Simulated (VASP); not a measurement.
# CdO in VASP 6.6.1, relaxation

INCAR

```
PREC = Accurate
ISIF = 3
EDIFF = 1E-7
LREAL = .FALSE.
NELM = 120
LASPH = .TRUE.
LMAXMIX = 4
ISMEAR = -1
LDAU = .TRUE.
LDAUTYPE = 2
EDIFFG = -5E-3
LDAUJ = 0 0
NBANDS = 16
GGA = PS
ENCUT = 600
NSW = 40
LWAVE = .FALSE.
IBRION = 3
POTIM = 0.2
LDAUU = 5.0 0
LCHARG = .FALSE.
SIGMA = 0.02
SMASS = 0.4
LDAUL = 2 -1
```

KPOINTS

```
KPOINTS created by Atomic Simulation Environment
0
Gamma
8 8 8
0 0 0
```

POSCAR

```
Cd O
 1.0000000000000000
     0.0000000000000000    2.5669206897736205    2.5669206897736205
     2.5669206897736205    0.0000000000000000    2.5669206897736205
     2.5669206897736205    2.5669206897736205    0.0000000000000000
 Cd  O
   1   1
Cartesian
  0.0000000000000000  0.0000000000000000 -0.0000000000000000
  1.2834603448868100  1.2834603448868100  1.2834603448868100
```

The recommended PBE PAW datasets give the neutral cell 18 valence electrons.

Command

```
mpirun -np 1 vasp_std
```

How does this run end, and what does it give?

It converged. Results: relaxed cell vector lengths 3.546, 3.546, 3.546 Å; relaxed cell volume 31.54 Å³.

OSZICAR

```
N       E                     dE             d eps       ncg     rms          rms(c)
DAV:   1     0.123674007582E+03    0.12367E+03   -0.10772E+04   968   0.122E+03
DAV:   2    -0.501467867756E+01   -0.12869E+03   -0.12122E+03  1072   0.290E+02
DAV:   3    -0.946982907431E+01   -0.44552E+01   -0.44494E+01  1128   0.622E+01
DAV:   4    -0.948473479435E+01   -0.14906E-01   -0.14906E-01  1144   0.363E+00
DAV:   5    -0.948479540712E+01   -0.60613E-04   -0.60613E-04  1104   0.193E-01    0.121E+01
DAV:   6    -0.794192047809E+01    0.15429E+01   -0.58031E+00  1104   0.311E+01    0.111E+01
DAV:   7    -0.783709073533E+01    0.10483E+00   -0.63852E-01   928   0.749E+00    0.553E+00
DAV:   8    -0.782427507083E+01    0.12816E-01   -0.12784E-01   992   0.320E+00    0.118E+00
DAV:   9    -0.782361501274E+01    0.66006E-03   -0.56724E-03  1112   0.704E-01    0.200E-01
DAV:  10    -0.782355269918E+01    0.62314E-04   -0.11571E-03  1000   0.299E-01    0.121E-01
...
       N       E                     dE             d eps       ncg     rms          rms(c)
DAV:   1    -0.790441957890E+01   -0.34045E-01   -0.54361E-01  1008   0.891E+00    0.126E+00
DAV:   2    -0.787535603174E+01    0.29064E-01   -0.71974E-02  1000   0.300E+00    0.511E-01
DAV:   3    -0.787286160385E+01    0.24944E-02   -0.52944E-03  1008   0.117E+00    0.451E-01
DAV:   4    -0.787245860048E+01    0.40300E-03   -0.57531E-04  1040   0.240E-01    0.235E-01
DAV:   5    -0.787233694268E+01    0.12166E-03   -0.70078E-05   976   0.829E-02    0.285E-02
DAV:   6    -0.787233474694E+01    0.21957E-05   -0.64694E-06  1144   0.303E-02    0.883E-03
DAV:   7    -0.787233488687E+01   -0.13992E-06   -0.10306E-06   960   0.103E-02    0.388E-03
DAV:   8    -0.787233495052E+01   -0.63653E-07   -0.14896E-08   544   0.142E-03
  10 F= -.78723350E+01 E0= -.78722629E+01  d E =-.196056E-02
```

```tsv
ionic step	ΔE (meV/atom)	volume (Å³)	largest force (eV/Å)	pressure (GPa)	electronic steps
1	0.0	33.83	0.000	-6.41	14
2	-24.3	31.67	0.000	-0.39	9
3	-13.5	30.19	0.000	5.32	8
4	-20.3	30.71	0.000	3.16	8
5	-23.5	31.96	0.000	-1.36	9
6	-20.6	32.41	0.000	-2.73	8
7	-23.9	31.85	0.000	-0.99	8
8	-23.6	31.18	0.000	1.33	8
9	-23.4	31.13	0.000	1.51	7
10	-24.3	31.54	0.000	0.04	8
```

On sound settings the PBEsol relaxation ends at 32.59 Å³.

Cost: the VASP run behind this (2 atoms in its input) needed 1.9 min on one MPI rank of Intel Xeon Platinum 8488C. The host was shared with other jobs.
